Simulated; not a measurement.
Theory: DFT PBE, scalar-relativistic, plane waves, PAW. Settings: cutoff 420 eV, Γ-centred meshes spaced at most about 0.3 Å⁻¹, and about 0.25 Å⁻¹ or finer for metals (2π included), Gaussian smearing. No spin polarisation.

Each guess is relaxed in cell and atoms at zero pressure, on a coarse mesh first where it starts far from rest and then on a converged one. The steps can't lower the symmetry of the start, but it can rise. Energies are static (0 K, no zero-point motion).

Two unrelaxed guesses for Ta2W3:

A.

```cif
data_structure
_symmetry_space_group_name_H-M 'R-3m:H'
_symmetry_Int_Tables_number 166
_cell_length_a 6.3286
_cell_length_b 6.3286
_cell_length_c 12.4563
_cell_angle_alpha 90.000
_cell_angle_beta 90.000
_cell_angle_gamma 120.000
_cell_volume 432.05
loop_
_atom_site_label
_atom_site_type_symbol
_atom_site_symmetry_multiplicity
_atom_site_Wyckoff_symbol
_atom_site_fract_x
_atom_site_fract_y
_atom_site_fract_z
_atom_site_occupancy
Ta1 Ta 3 a 0.00000 0.00000 0.00000 1
Ta2 Ta 3 b 0.33333 0.66667 0.16667 1
W1 W 9 e 0.16667 0.33333 0.33333 1
```

B.

```cif
data_structure
_symmetry_space_group_name_H-M 'Pm-3m'
_symmetry_Int_Tables_number 221
_cell_length_a 4.4108
_cell_length_b 4.4108
_cell_length_c 4.4108
_cell_angle_alpha 90.000
_cell_angle_beta 90.000
_cell_angle_gamma 90.000
_cell_volume 85.81
loop_
_atom_site_label
_atom_site_type_symbol
_atom_site_symmetry_multiplicity
_atom_site_Wyckoff_symbol
_atom_site_fract_x
_atom_site_fract_y
_atom_site_fract_z
_atom_site_occupancy
Ta1 Ta 1 b 0.50000 0.50000 0.50000 1
Ta2 Ta 1 a 0.00000 0.00000 0.00000 1
W1 W 3 d 0.50000 0.00000 0.00000 1
```

Question: Where do they end, and which end is lower?

Answer: A ends lower, by 0.73 eV/atom. A: R-3m at 28.8 Å³/atom → R-3m at 22.8 Å³/atom; B: Pm-3m at 17.2 Å³/atom → Pm-3m at 21.1 Å³/atom. Counting all near atoms (those within 1.25 times the shortest distance at each site; a plus sign parts nearer from farther groups; a slash parts the counts of unlike sites), the end of A has Ta 6, W 8 and the end of B has Ta 6/12+8, W 2. End of A. Conventional cell: a = 5.491 Å, c = 13.117 Å. Ta on its first site is surrounded by 6 W at 2.75 Å; around Ta on its second site lie 6 W at 2.70 Å; W has 4 Ta at 2.70–2.75 Å and 4 W at 2.75 Å. End of B. Conventional cell: a = 4.724 Å. Ta on its first site is surrounded by 12 W at 3.34 Å; Ta on its second site has 6 W at 2.36 Å; W has 2 Ta at 2.36 Å, 4 Ta at 3.34 Å and 8 W at 3.34 Å.

Ends held by symmetry can be saddle points. Neither end is the lowest form computed: that has Ta and W ordered on bcc sites, space group I4/mmm (No. 139) and lies 1.62 eV/atom below the better end. Even the lowest of the cells shown lies +1.51 eV/atom against the elements. Spin–orbit coupling, which can matter for Ta and W, is left out. Some types were kept out of the candidates beforehand, so the set may lack a known form.
